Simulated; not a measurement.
ZnInO: from a guess to a relaxed structure

These are results of DFT PBE, scalar-relativistic, plane waves, PAW, not measurements. Cutoff 420 eV, Gaussian smearing, Γ-centred meshes. Cell and atoms relax first on a coarse mesh and then on a finer one. In between, the cell is made exact in the group found at 0.06 Å. In metals the finer mesh still leaves noise of several meV/atom or more. The steps can't lower the symmetry of their start. No spin polarisation in the relaxation; trial moments died out in a coarse test.

The guess for ZnInO was made by a generator: random cell by space group and Wyckoff sites (Pmmm, No. 47). Its size is a rough estimate.

```cif
data_structure
_symmetry_space_group_name_H-M 'Pmmm'
_symmetry_Int_Tables_number 47
_cell_length_a 3.2957
_cell_length_b 3.7899
_cell_length_c 4.3724
_cell_angle_alpha 90.000
_cell_angle_beta 90.000
_cell_angle_gamma 90.000
_cell_volume 54.61
loop_
_atom_site_label
_atom_site_type_symbol
_atom_site_symmetry_multiplicity
_atom_site_Wyckoff_symbol
_atom_site_fract_x
_atom_site_fract_y
_atom_site_fract_z
_atom_site_occupancy
Zn1 Zn 1 f 0.50000 0.50000 0.00000 1
In1 In 1 c 0.00000 0.00000 0.50000 1
O1 O 1 e 0.00000 0.50000 0.00000 1
```

The zero of energy is the elements' standard structures at the same level (O₂ as a molecule); no fitted shifts are applied.

Task: What does it relax into?

Result: The symmetry stays Pmmm (No. 47). The volume per atom grows by 13.8 %, from 18.2 to 20.7 Å³. The shortest distance goes from 1.65 Å (Zn–O) to 1.83 Å (Zn–O). The energy falls by about 0.26 eV/atom (the start's value is from the coarse mesh). Conventional cell: a = 3.650 Å, b = 4.047 Å, c = 4.206 Å. Zn is surrounded by 2 O at 1.83 Å, 8 In at 3.44 Å, 2 Zn at 3.65 Å and 4 Zn at 4.05–4.21 Å; In is surrounded by 4 O at 2.92 Å, 8 Zn at 3.44 Å, 2 In at 3.65 Å and 4 In at 4.05–4.21 Å; around O lie 2 Zn at 1.83 Å and 4 In at 2.92 Å.

Space group Pmmm (No. 47). a = 3.650 Å, b = 4.047 Å, c = 4.206 Å, α = 90.00°, β = 90.00°, γ = 90.00°
```
atom  site  symmetry       x       y       z
  Zn    1f       mmm  0.5000  0.5000  0.0000
  In    1c       mmm  0.0000  0.0000  0.5000
   O    1e       mmm  0.0000  0.5000  0.0000
```

Task: Give its energy and gap.

Result: The formation energy is −0.44 eV/atom and the gap on the 14×12×10 mesh of the 3-atom cell is 0 eV (a metal).

The last run used Gaussian smearing of 0.10 eV. An odd number of electrons in the primitive cell allows no gap without spin; a larger cell or a magnetic state could open one. A structure relaxed within its symmetry needn't be a true minimum. Another cell of ZnInO relaxed alike, in P4/nmm, lies 272 meV/atom lower, so this cell isn't the stable form at this level.

Wall time of the runs, where recorded: PBE single point (3 runs, 3 atoms), 5.3 to 23 s each; PBE cell relaxation (4 runs, 3 to 6 atoms), 19 s to 15 min each. They ran on one thread of Intel Xeon at 2.5 GHz (Skylake/Cascade Lake). Launch command: `dft run input.yaml --threads 1 --pin off --max-ram 2560MiB --backend cpu --events-out ev --progress --plain --runs-dir out`. Each time covers all that its run computed. The hosts were shared, so the times are rough. The program was a development build.
